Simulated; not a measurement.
## Polymorphs of Ta₂AlN₃

The calculation used DFT PBE, scalar-relativistic, plane waves, PAW. All cells share a 420 eV cutoff and Γ-centred k meshes spaced at most about 0.3 Å⁻¹ (about 0.25 or finer for metals, 2π included). No spin polarisation.

The zero of energy is the elements' standard structures at the same level (N₂ as a molecule); no fitted shifts are applied.

These are static total energies at zero pressure. The comparison covers the computed candidates alone. The k mesh leaves some 4 meV/atom of noise in the energy of each metallic cell. Spin–orbit coupling, which can matter for Ta, is left out.

Invented guesses were relaxed alike, and ends that match in structure were merged. ΔE counts from the first row. Coordination counts N atoms around Al and Ta (those within 1.25 times the shortest such distance or 1.15 times the sum of covalent radii; the shortest distance is added where it is long for a bond). The ends were matched against large subsets of the Crystallography Open Database and the Materials Project, so a missing match doesn't prove that a structure is unreported.

```tsv
#	reached from	type and space group	atoms	Å³/atom	coordination	ΔE (meV/atom)	gap on mesh (eV)	in databases
1	Ta and Al ordered on tungsten carbide sites	P-6m2 (No. 187)	6	10.4	Ta 6, Al 6	0	0.00	no match
2	a relaxed cell, shaken at random and relaxed again	P2_1/m (No. 11)	12	10.1	Ta 6, Al 6	2	0.00	no match
3	Ta and Al ordered on rock salt sites	P-3m1 (No. 164)	6	10.1	Ta 6, Al 6	21	0.00	no match
4	Ta/Al ordered on a cell of TaN	P-62m (No. 189)	6	11.1	Ta 6, Al 3	39	0.00	no match
5	Ta and Al ordered on tungsten carbide sites	P-62m (No. 189)	6	10.5	Ta 6, Al 6	160	0.00	no match
6	Ta/Al ordered on a cell of TaN	P6/mmm (No. 191)	6	12.2	Ta 6, Al 6 from 2.7 Å	298	0.00	no match
```

The first two are tied within the noise. The first: Space group P-6m2 (No. 187), hexagonal, a = 2.928 Å, c = 8.366 Å. Ta is surrounded by 6 N at 2.23 Å, 1 Al at 2.73 Å and 7 Ta at 2.90–2.93 Å; around Al lie 6 N at 2.12 Å and 2 Ta at 2.73 Å; N on a site of symmetry -6m2 is surrounded by 6 Ta at 2.23 Å; N on a site of symmetry 3m has 3 Al at 2.12 Å and 3 Ta at 2.23 Å. Its energy over the elements is −0.93 eV/atom. A negative formation energy is needed for stability but isn't enough: competing phases decide. An observed structure of this formula, if there is one, may be missing.

```yaml
crystal:
  lattice:
    - [2.92826, 0.00000, 0.00000]
    - [-1.46413, 2.53595, 0.00000]
    - [0.00000, 0.00000, 8.36600]
  atoms:
    - { symbol: Ta, position: [0.00000, 0.00000, 0.17315] }
    - { symbol: Ta, position: [0.00000, 0.00000, 0.82685] }
    - { symbol: Al, position: [0.00000, 0.00000, 0.50000] }
    - { symbol: N, position: [0.66667, 0.33333, 0.00000] }
    - { symbol: N, position: [0.66667, 0.33333, 0.34664] }
    - { symbol: N, position: [0.66667, 0.33333, 0.65336] }
```

The second: Space group P2_1/m (No. 11), monoclinic, a = 5.188 Å, b = 2.944 Å, c = 7.964 Å, β = 90.5°. Around Ta on its first site lie 6 N at 2.19–2.34 Å, 2 Ta at 2.74 Å, 2 Ta at 2.94 Å and 3 Al at 3.06–3.12 Å; Ta on its second site has 6 N at 2.20–2.28 Å, 2 Ta at 2.74 Å, 2 Ta at 2.94 Å and 3 Al at 3.14–3.17 Å; around Al lie 6 N at 2.04–2.13 Å, 6 Al at 2.94–3.01 Å and 6 Ta at 3.06–3.17 Å; N on its first site has 6 Ta at 2.19–2.24 Å; 2 more sites not described. Counting N atoms around Al and Ta, the first and the second both have Ta 6, Al 6. Shaken at random and relaxed again, row 3 falls into row 2, 19 meV/atom lower, so it is a saddle point or a shallow minimum. Cells without such a test can be saddle points.
